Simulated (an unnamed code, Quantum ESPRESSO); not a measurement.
# honeycomb CdS, layer by layer, part 4 of 7

Aim: screening, gap and ionisation potential of honeycomb CdS against the number of layers.

Quantum ESPRESSO 7.5; plane-wave DFT, PBE, SG15 norm-conserving pseudopotentials; geometry by the unnamed code with PAW datasets.

So far. Step 6 (Potential by pp.x, 1 layer): The slope in the vacuum is 0.100 eV/Å for an applied 0.10 V/Å, as it should be. Step 7 (Bands along a path, 1 layer: no field): Along this path the valence top lies at Γ and the conduction bottom at Γ.

## 9. Geometry from the unnamed code, 2 layers

Level of this step: plane-wave DFT, PBE-D3(BJ), unnamed-code PAW (unnamed code).

System of this step: honeycomb CdS, 2 layers, AA' stacking. The cell holds 4 atoms: 2 S and 2 Cd. Its edges and angles: a = 4.250 Å, b = 4.250 Å, c = 20.300 Å, α = 90.0°, β = 90.0°, γ = 120.0°. It derives from CdS. Vacuum lies along c.

input.yaml

```yaml
crystal:
  lattice:
    - [4.25, 0.0, 0.0]
    - [-2.125, 3.6806079661, 0.0]
    - [0.0, 0.0, 20.3]
  atoms:
    - { symbol: S, position: [0.6666666667, 0.3333333333, 0.4187192118] }
    - { symbol: Cd, position: [0.3333333333, 0.6666666667, 0.4187192118] }
    - { symbol: S, position: [0.3333333333, 0.6666666667, 0.5812807882] }
    - { symbol: Cd, position: [0.6666666667, 0.3333333333, 0.5812807882] }
kpoints:
  mp_grid: { grid: [6, 6, 1] }
hamiltonian:
  xc: pbe
  dispersion: d3bj
scf:
  occupations: { method: fermi_dirac, width: 0.05 }
  convergence: { dr2_threshold: 1.0e-08 }
efield:
  axis: 3
  dipole_correction: true
  ramp_position: 0.97
  ramp_width: 0.04
relax:
  f_tol: 0.01
  cell: { fix: [c, alpha, beta] }
output:
  write_potential: true
  write_density: true
  volumetric_format: npy
```

Command:

```sh
$ dft run input.yaml --threads 4 --pin off --max-ram 8192MiB --backend cpu --events-out ev --progress --plain --runs-dir out
```

Numbers of over 12 decimals in the logs are rounded to 6 here.

The log of the run:

```text
[...]
Crystal: 4 atoms, lattice volume = 317.544 Å³
Basis set: ecut = 420 eV, 6193 PW (Γ), exchange–correlation on 60×60×288 points (8 copies of the dense FFT grid, shifted against one another)
Bands: 32, of which v1, the nominal top of the filled ones, is band 26 counted from 1 (25 counted from 0)
Symmetry: 6 space group operations
k-points: 7 of 36 (time reversal used)
[...]
SCF iter   1: F=—  HF=-18315.704507 eV  |F-HF|=—  |Δ(HF+E_count)|=         —  Δρ=8.21e-4  dr2=1.70e-3  ethr=1.77e-3  p=-0.000 e·Å  D=-3.03e-5 V/Å  ΔV_dip=0.00 eV  dr2_dipole=4.33e-8  V_vac-E_F(+/−)=4.76/4.76 eV  ⟨swp⟩=9.0  Hψ=1133  notcnv=0
[...]
SCF iter   7: F=-18315.706678 eV  HF=-18315.706678 eV  |F-HF|=2.28e-9  |Δ(HF+E_count)|=   1.30e-7  Δρ=8.72e-7  dr2=6.02e-9  ethr=1.92e-11  p=-0.000 e·Å  D=-6.59e-6 V/Å  ΔV_dip=0.00 eV  dr2_dipole=1.05e-9  V_vac-E_F(+/−)=4.82/4.82 eV  ⟨swp⟩=8.6  Hψ=1363  notcnv=0
SCF 1 converged in 7 iterations: F = -18315.706678 eV  dr2 = 6.02e-9
[...]
relax step   1: F+E_penalty+E_count = -18315.70667790 eV  Δ(F+E_penalty+E_count) = +0.000e0 eV  max|allowed force component| = 3.498e-1 eV/Å  Δτ_max = 0.0000 Å  P = -0.067 GPa  Ω = 317.544 Å³  fix = [c, alpha, beta]  reactions: c -0.627 GPa  (7 SCF iters, accepted)
Crystal: 4 atoms, lattice volume = 318.745 Å³
[...]
SCF iter   8: F=-18315.836688 eV  HF=-18315.836688 eV  |F-HF|=4.53e-9  |Δ(HF+E_count)|=   4.07e-8  Δρ=7.02e-7  dr2=5.98e-9  ethr=1.92e-11  p=0.000 e·Å  D=1.17e-5 V/Å  ΔV_dip=-0.00 eV  dr2_dipole=1.35e-9  V_vac-E_F(+/−)=4.78/4.78 eV  ⟨swp⟩=8.6  Hψ=1291  notcnv=0
SCF 2 converged in 8 iterations: F = -18315.836688 eV  dr2 = 5.98e-9
relax step   2: F+E_penalty+E_count = -18315.83668836 eV  Δ(F+E_penalty+E_count) = -1.300e-1 eV  max|allowed force component| = 3.205e-1 eV/Å  Δτ_max = 0.1948 Å  P = +0.314 GPa  Ω = 318.745 Å³  energy of the carried Pulay correction = -8.430e-5 eV  fix = [c, alpha, beta]  reactions: c -0.251 GPa  (8 SCF iters, accepted)
Crystal: 4 atoms, lattice volume = 321.943 Å³
Basis set: ecut = 420 eV, 6265 PW (Γ), exchange–correlation on 60×60×288 points (8 copies of the dense FFT grid, shifted against one another)
[...]
SCF iter   8: F=-18315.951823 eV  HF=-18315.951823 eV  |F-HF|=1.30e-9  |Δ(HF+E_count)|=   5.94e-9  Δρ=1.47e-6  dr2=9.49e-9  ethr=1.92e-11  p=-0.000 e·Å  D=-1.87e-5 V/Å  ΔV_dip=0.00 eV  dr2_dipole=4.80e-10  V_vac-E_F(+/−)=4.99/4.99 eV  ⟨swp⟩=7.1  Hψ=1429  notcnv=0
SCF 3 converged in 8 iterations: F = -18315.951823 eV  dr2 = 9.49e-9
[...]
relax step   3: F+E_penalty+E_count = -18315.95182298 eV  Δ(F+E_penalty+E_count) = -1.151e-1 eV  max|allowed force component| = 1.728e-1 eV/Å  Δτ_max = 0.1951 Å  P = +0.289 GPa  Ω = 321.943 Å³  energy of the carried Pulay correction = -3.072e-4 eV  fix = [c, alpha, beta]  reactions: c +0.107 GPa  (8 SCF iters, accepted)
[...]
relax step   4: F+E_penalty+E_count = -18315.91323877 eV  Δ(F+E_penalty+E_count) = +3.858e-2 eV  max|allowed force component| = 4.485e-1 eV/Å  Δτ_max = 0.1947 Å  P = -0.724 GPa  Ω = 324.429 Å³  energy of the carried Pulay correction = -4.790e-4 eV  fix = [c, alpha, beta]  (9 SCF iters, rejected (line search))
[...]
relax step   5: F+E_penalty+E_count = -18315.97623197 eV  Δ(F+E_penalty+E_count) = -2.441e-2 eV  max|allowed force component| = 9.291e-2 eV/Å  Δτ_max = 0.0870 Å  P = +0.107 GPa  Ω = 323.262 Å³  energy of the carried Pulay correction = -3.985e-4 eV  fix = [c, alpha, beta]  reactions: c +0.168 GPa  (9 SCF iters, accepted)
[...]
relax step   6: F+E_penalty+E_count = -18315.97875756 eV  Δ(F+E_penalty+E_count) = -2.526e-3 eV  max|allowed force component| = 9.672e-3 eV/Å  Δτ_max = 0.0299 Å  P = +0.032 GPa  Ω = 321.899 Å³  energy of the carried Pulay correction = -3.041e-4 eV  fix = [c, alpha, beta]  reactions: c +0.017 GPa  (7 SCF iters, accepted)
[...]
SCF iter   3: F=-18315.979035 eV  HF=-18315.979034 eV  |F-HF|=3.50e-7  |Δ(HF+E_count)|=   2.50e-6  Δρ=1.92e-6  dr2=2.62e-9  ethr=1.92e-11  p=0.000 e·Å  D=2.07e-5 V/Å  ΔV_dip=-0.00 eV  dr2_dipole=1.30e-11  V_vac-E_F(+/−)=5.17/5.17 eV  ⟨swp⟩=15.6  Hψ=1607  notcnv=0
SCF 7 converged in 3 iterations: F = -18315.979035 eV  dr2 = 2.62e-9
relax step   7: F+E_penalty+E_count = -18315.97903459 eV  Δ(F+E_penalty+E_count) = -2.770e-4 eV  max|allowed force component| = 9.673e-3 eV/Å  Δτ_max = 0.0000 Å  P = +0.032 GPa  Ω = 321.899 Å³  fix = [c, alpha, beta]  reactions: c +0.016 GPa  stress off target by 4.01e-2 GPa on what of the cell is left free  SCF on the basis re-selected at this cell (its energy is not comparable with the rows above)  (3 SCF iters)
[...]
WARN: The input density's exchange-correlation potential varies sharply where the density is thin. Do not read a vacuum level from v_tot or v_xc, or from such a field of the output density. On a cell that repeats whose density bears no net charge and no dipole along the vacuum's axis use v_es (v_loc + v_h of the components); under efield.dipole_correction with no amplitude use v_es + v_field, which holds any external [...]
SCF converged after 3 iterations
Free energy (F): -18315.979035 eV
[...]
Internal energy: -18315.979035 eV  (E = F + TS)
E sigma→0 (E₀):  -18315.979035 eV
Fermi energy:    -1.219939 eV
Dipole field:    D = 0.000025 V/Å  (p = 0.000044 e·Å, saw-weighted, corrected)
Work function:   Φ+ = 5.1660 eV   Φ− = 5.1665 eV
[...]
--- Forces (eV/Å), atoms counted from 1 ---
  atom   1  S      0.00000000    -0.00000000    -0.00927851
  atom   2  Cd     0.00000000     0.00000000    -0.00315519
  atom   3  S      0.00000000     0.00000000     0.00967249
  atom   4  Cd     0.00000000    -0.00000000     0.00276062
  max |Σ_I F_I| component: 5.96e-7 eV/Å
--- Stress (GPa, compression-positive) ---
        0.040099       0.000000       0.000000
        0.000000       0.040099      -0.000000
        0.000000      -0.000000       0.016013
  P = ⅓ Tr σ = 0.0321 GPa (0.321 kbar)
--- Band table (eV; the first three rows and the last of 7) ---
  k-point 0: bands = [... 22 lower, -2.6513, -2.4994, -2.1822, -2.1822, -0.3161, 0.0532, 3.3314, 3.6314, ... 2 higher]
  k-point 1: bands = [... 22 lower, -3.1165, -3.0115, -2.4446, -2.2982, 0.6410, 0.9678, 3.2131, 3.6703, ... 2 higher]
  k-point 2: bands = [... 22 lower, -3.7150, -3.6384, -2.9207, -2.3771, 1.4395, 1.5938, 2.8979, 3.8070, ... 2 higher]
  k-point 6: bands = [... 22 lower, -5.0667, -4.0049, -2.8940, -2.8938, 2.8669, 2.8670, 3.7435, 3.7440, ... 2 higher]
--- Relaxed structure (6 steps of the walk, 5 accepted, 1 SCFs on fresh bases) ---
[...]
cell:  # Å, volume = 321.8987 Å³
    - [4.279039, 0.0, 0]
    - [-2.139520, 3.705757, 0]
    - [0, 0, 20.3]
  atoms:
    - { symbol: S, position: [0.666667, 0.333333, 0.419850] }
    - { symbol: Cd, position: [0.333333, 0.666667, 0.442452] }
    - { symbol: S, position: [0.333333, 0.666667, 0.580147] }
    - { symbol: Cd, position: [0.666667, 0.333333, 0.557551] }
```

The job ended after 13 s (4 threads of Arm Neoverse V1, shared host; peak memory 0.59 GiB).

Step by step:

```
step  energy less that of the first step (eV)  largest force component (eV/Å)  pressure (GPa)  volume (Å³)
   1                                   0.0000                          0.3498           -0.07       317.54
   2                                  -0.1300                          0.3205            0.31       318.75
   3                                  -0.2451                          0.1728            0.29       321.94
   4                                  -0.2066                          0.4485           -0.72       324.43
   5                                  -0.2696                          0.0929            0.11       323.26
   6                                  -0.2721                          0.0097            0.03       321.90
  7*                                  -0.2724                          0.0097            0.03       321.90
```

Relaxation steps marked * repeat the geometry before them on a plane-wave basis chosen anew for their cell, so energy and pressure can jump there. Relaxation step 4 was tried and not accepted.

```
cell as run  before  after  change
      a (Å)   4.250  4.279  +0.7 %
      b (Å)   4.250  4.279  +0.7 %
```

The atoms that moved most (Å, along periodic axes as changes of fractional coordinates times the final cell, across vacuum about the mean position):

```
atom     dx     dy      dz  length
 Cd2  0.000  0.000   0.482   0.482
 Cd4  0.000  0.000  -0.482   0.482
  S3  0.000  0.000  -0.023   0.023
  S1  0.000  0.000   0.023   0.023
```

Final coordinates:

```xyz
4
Lattice="4.2790 0.0000 0.0000 -2.1395 3.7058 0.0000 0.0000 0.0000 20.3000" Properties=species:S:1:pos:R:3
S     2.1395    1.2353    8.5230
Cd    0.0000    2.4705    8.9818
S     0.0000    2.4705   11.7770
Cd    2.1395    1.2353   11.3183
```

This step gave:

| Item | Value |
| --- | --- |
| free energy | -18315.9790 eV |
| Fermi energy | -1.220 eV |
| gap by band count | 1.866 eV |
| dipole along the normal | 4.36e-5 e·Å |
| vacuum level at the upper face over a Fermi level inside the gap | 5.166 eV |
| vacuum level at the lower face over a Fermi level inside the gap | 5.167 eV |

## 10. Ground state, 2 layers: no field

Level of this step: plane-wave DFT, PBE, SG15 norm-conserving pseudopotentials (Quantum ESPRESSO 7.5).

n2.f0.in

```
&control
  prefix = 'n2.f0'
  outdir = './out'
  pseudo_dir = './pseudo'
  calculation = 'scf'
  tprnfor = .true.
  tefield = .true.
  dipfield = .true.
/
&system
  ibrav = 0
  nat = 4
  ntyp = 2
  ecutwfc = 60
  ecutrho = 240
  occupations = 'smearing'
  smearing = 'fd'
  degauss = 0.004
  edir = 3
  emaxpos = 0.97
  eopreg = 0.04
  eamp = 0.0
  nbnd = 30
/
&electrons
  conv_thr = 1e-09
  mixing_beta = 0.4
  electron_maxstep = 120
  mixing_mode = 'plain'
/
ATOMIC_SPECIES
  S   32.0600  S_ONCV_PBE-1.2.upf
  Cd  112.4140  Cd_ONCV_PBE-1.2.upf
CELL_PARAMETERS angstrom
  4.27903949911873 0.00000000000000 0.00000000000000
  -2.13951974955936 3.70575691003386 -0.00000000000000
  0.00000000000000 0.00000000000000 20.30000000000000
ATOMIC_POSITIONS crystal
  S   0.666666666667 0.333333333333 0.419849959515
  Cd  0.333333333333 0.666666666667 0.442452099940
  S   0.333333333333 0.666666666667 0.580147193822
  Cd  0.666666666667 0.333333333333 0.557550746723
K_POINTS automatic
  6 6 1 0 0 0
```

Command:

```sh
$ OMP_NUM_THREADS=1 mpirun -n 4 pw.x -nk 2 -in n2.f0.in > n2.f0.out
```

The log of the run:

```text
[banner, memory and clock lines left out]
Program PWSCF v.7.5 starts
[...]
number of electrons       =        52.00
     number of Kohn-Sham states=           30
     kinetic-energy cutoff     =      60.0000  Ry
     charge density cutoff     =     240.0000  Ry
[...]
number of k points=    20  Fermi-Dirac smearing, width (Ry)=  0.0040
[...]
Dense  grid:   136365 G-vectors     FFT dimensions: (  40,  40, 192)
[...]
negative rho (up, down):  2.209E-04 0.000E+00
[...]
Starting wfcs are random
[...]
negative rho (up, down):  2.739E-05 0.000E+00
[...]
estimated scf accuracy    <       0.33328391 Ry
[...]
negative rho (up, down):  1.196E-05 0.000E+00
[...]
estimated scf accuracy    <       0.02154323 Ry
[...]
negative rho (up, down):  5.139E-06 0.000E+00
[...]
estimated scf accuracy    <       0.00458498 Ry
[...]
negative rho (up, down):  1.710E-07 0.000E+00
[...]
estimated scf accuracy    <       0.00120918 Ry
[...]
negative rho (up, down):  7.997E-08 0.000E+00
[...]
estimated scf accuracy    <       0.00006297 Ry
[...]
estimated scf accuracy    <       0.00002269 Ry
[...]
estimated scf accuracy    <       0.00001274 Ry
[...]
estimated scf accuracy    <       0.00000087 Ry
[...]
estimated scf accuracy    <       0.00000014 Ry
[...]
estimated scf accuracy    <       0.00000007 Ry
[...]
estimated scf accuracy    <       0.00000002 Ry
[...]
Total length         36.8270 bohr
[...]
estimated scf accuracy    <          3.5E-09 Ry
[...]
Computed dipole along edir(3) :
        Dipole                0.0001 Ry au,          0.0002 Debye
        Dipole field          0.0000 Ry au,
        Potential amp.       -0.0000 Ry
        Total length         36.8270 bohr
[...]
the Fermi energy is    -0.9655 ev
!    total energy              =    -662.79675935 Ry
     estimated scf accuracy    <          3.6E-10 Ry
     smearing contrib. (-TS)   =      -0.00000000 Ry
     internal energy E=F+TS    =    -662.79675935 Ry
[...]
one-electron contribution =   -2638.42615390 Ry
     hartree contribution      =    1307.44311630 Ry
     xc contribution           =     -64.51567068 Ry
     ewald contribution        =     732.70194893 Ry
     electric field correction =       0.00000000 Ry
     convergence has been achieved in  13 iterations
[...]
Total force =     0.006531     Total SCF correction =     0.000177
[...]
```

Numbers from this step:

| Property | Result |
| --- | --- |
| free energy | -9017.8093 eV |
| Fermi energy | -0.9655 eV |
| dipole along the normal | 4.16e-5 e·Å |
| valence top, on the run's zero | -1.938 eV |
| conduction bottom, on the run's zero | -0.06509 eV |
| gap by band count | 1.873 eV |

## 11. Electrostatic potential, 2 layers

n2.f0.pot.in

```
&inputpp
  prefix = 'n2.f0'
  outdir = './out'
  filplot = 'n2.f0.pot.dat'
  plot_num = 11
/
```

Command:

```sh
$ OMP_NUM_THREADS=1 mpirun -n 4 pp.x -in n2.f0.pot.in > n2.f0.pot.out
```

This step gave:

| Item | Value |
| --- | --- |
| slope of the potential above | 1.12e-5 eV/Å |
| upper vacuum line continued to the top atoms, over the valence top | 6.141 eV |
| slope of the potential below | -8.54e-6 eV/Å |
| lower vacuum line continued to the bottom atoms, over the valence top | 6.142 eV |
| vacuum level at the upper face over the valence top of the mesh | 6.141 eV |
| vacuum level at the lower face over the valence top of the mesh | 6.142 eV |

## 12. SCF with pw.x, 2 layers: field 0.1 V/Å

n2.f1.in is the input of step 10 with these lines changed:

```diff
@@ -1,3 +1,3 @@
 &control
-  prefix = 'n2.f0'
+  prefix = 'n2.f1'
   outdir = './out'
@@ -21,3 +21,3 @@
   eopreg = 0.04
-  eamp = 0.0
+  eamp = 0.00194469
   nbnd = 30
@@ -29,2 +29,3 @@
   mixing_mode = 'plain'
+  startingpot = 'file'
 /
```

Command:

```sh
$ cp -r out/n2.f0.save out/n2.f1.save
$ OMP_NUM_THREADS=1 mpirun -n 4 pw.x -nk 2 -in n2.f1.in > n2.f1.out
```

The log of the run:

```text
[banner, memory and clock lines left out]
Program PWSCF v.7.5 starts
[...]
number of electrons       =        52.00
     number of Kohn-Sham states=           30
     kinetic-energy cutoff     =      60.0000  Ry
     charge density cutoff     =     240.0000  Ry
[...]
number of k points=    20  Fermi-Dirac smearing, width (Ry)=  0.0040
[...]
Dense  grid:   136365 G-vectors     FFT dimensions: (  40,  40, 192)
     The initial density is read from file :
[...]
Starting wfcs are random
[...]
estimated scf accuracy    <       0.00437850 Ry
[...]
estimated scf accuracy    <       0.00883723 Ry
[...]
estimated scf accuracy    <       0.00001115 Ry
[...]
estimated scf accuracy    <       0.00000254 Ry
[...]
estimated scf accuracy    <       0.00000009 Ry
[...]
estimated scf accuracy    <          9.4E-09 Ry
[...]
estimated scf accuracy    <          1.5E-09 Ry
[...]
Computed dipole along edir(3) :
        Dipole                0.0834 Ry au,          0.2121 Debye
        Dipole field          0.0005 Ry au,
        E field amplitude [Ha a.u.]:  1.9447E-03
        Potential amp.        0.1077 Ry
        Total length         36.8270 bohr
[...]
the Fermi energy is    -0.9514 ev
!    total energy              =    -662.79692187 Ry
     estimated scf accuracy    <          2.4E-10 Ry
     smearing contrib. (-TS)   =      -0.00000000 Ry
     internal energy E=F+TS    =    -662.79692187 Ry
[...]
one-electron contribution =   -2638.42405201 Ry
     hartree contribution      =    1307.44109021 Ry
     xc contribution           =     -64.51562473 Ry
     ewald contribution        =     732.70194893 Ry
     electric field correction =      -0.00028427 Ry
     convergence has been achieved in   8 iterations
[...]
Total force =     0.007009     Total SCF correction =     0.000133
[...]
```

This step gave:

| Item | Value |
| --- | --- |
| free energy | -9017.8115 eV |
| Fermi energy | -0.9514 eV |
| dipole along the normal | 0.04416 e·Å |
| valence top, on the run's zero | -1.922 eV |
| conduction bottom, on the run's zero | -0.05129 eV |
| gap by band count | 1.871 eV |

## 13. Electrostatic potential, 2 layers

n2.f1.pot.in

```
&inputpp
  prefix = 'n2.f1'
  outdir = './out'
  filplot = 'n2.f1.pot.dat'
  plot_num = 11
/
```

Command:

```sh
$ OMP_NUM_THREADS=1 mpirun -n 4 pp.x -in n2.f1.pot.in > n2.f1.pot.out
```

Read from the output:

```
slope of the potential above                                          : 0.1000 eV/Å
upper vacuum line continued to the top atoms, over the valence top    : 6.052 eV
slope of the potential below                                          : 0.09999 eV/Å
lower vacuum line continued to the bottom atoms, over the valence top : 6.231 eV
```

The slope in the vacuum is 0.100 eV/Å for an applied 0.10 V/Å, as it should be.

(Continued in part 5 of 7.)

[Logs are printed without paths, hosts, clocks, repeated set-up lines and the standing remarks that a program may print on its own settings, such as how far it seeks lower states.]

[Hosts, paths, dates, database ids (printed as entryN), source tags and the programs' standing remarks are cut or masked in the printed files.]

[Maps of the electrostatic potential energy from the unnamed code leave out the sawtooth potential of an applied field or a dipole correction, so their vacuum need not be flat; planar profiles and work functions include it.]
